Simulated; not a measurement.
The calculation used DFT PBE, scalar-relativistic, plane waves, PAW. Settings: cutoff 420 eV, Γ-centred meshes spaced at most about 0.3 Å⁻¹, and about 0.25 Å⁻¹ or finer for metals (2π included), Gaussian smearing. No spin polarisation in the final relaxations.

These are static total energies at zero pressure.

Compare these two cells of LuNO, each relaxed at this level.

A.

Space group P4/nmm:1 (No. 129). a = 3.685 Å, b = 3.685 Å, c = 6.112 Å, α = 90.00°, β = 90.00°, γ = 90.00°
```json
{"atom": "Lu", "site": "2c", "symmetry": "4mm", "x": "0.0000", "y": "0.5000", "z": "0.1833"}
{"atom": "N", "site": "2c", "symmetry": "4mm", "x": "0.0000", "y": "0.5000", "z": "0.5533"}
{"atom": "O", "site": "2a", "symmetry": "-4m2", "x": "0.0000", "y": "0.0000", "z": "0.0000"}
```

B.

Space group P-6m2 (No. 187). a = 3.630 Å, b = 3.630 Å, c = 3.413 Å, α = 90.00°, β = 90.00°, γ = 120.00°
| atom | site | symmetry | x | y | z |
| --- | --- | --- | --- | --- | --- |
| Lu | 1b | -6m2 | 0.0000 | 0.0000 | 0.5000 |
| N | 1e | -6m2 | 0.6667 | 0.3333 | 0.0000 |
| O | 1d | -6m2 | 0.3333 | 0.6667 | 0.5000 |

Task: Which form is favoured at zero pressure, and by what margin per atom?

Result: A is lower, by 0.38 eV/atom. A has space group P4/nmm (No. 129), 13.8 Å³/atom and no gap on its mesh; B has space group P-6m2 (No. 187), 13.0 Å³/atom and no gap. Counting N or O atoms around Lu (for each partner element, those within 1.25 times its shortest distance or 1.15 times the sum of covalent radii, where it is the nearest in units of that sum or under 1.3; a plus sign parts groups by distance over the sum of covalent radii), A has Lu 5 and B has Lu 3+6. The lower one is the more open, so pressure narrows the difference. Both come from invented guesses. A third cell relaxed alike, in P4/nmm, lies 0.41 eV/atom below the lower of the two.

Cells relaxed within their symmetry can be saddle points.

Timing: 3 of the runs behind this (PBE cell relaxation; inputs of 3 to 6 atoms) took 48 s to 3.2 min of wall time each, on one thread of AMD EPYC 7R43 (Zen 3). Launch command: `dft run input.yaml --threads 1 --pin off --max-ram 2560MiB --backend cpu --events-out ev --progress --plain --runs-dir out`. The hosts were shared, and the program was a development build.
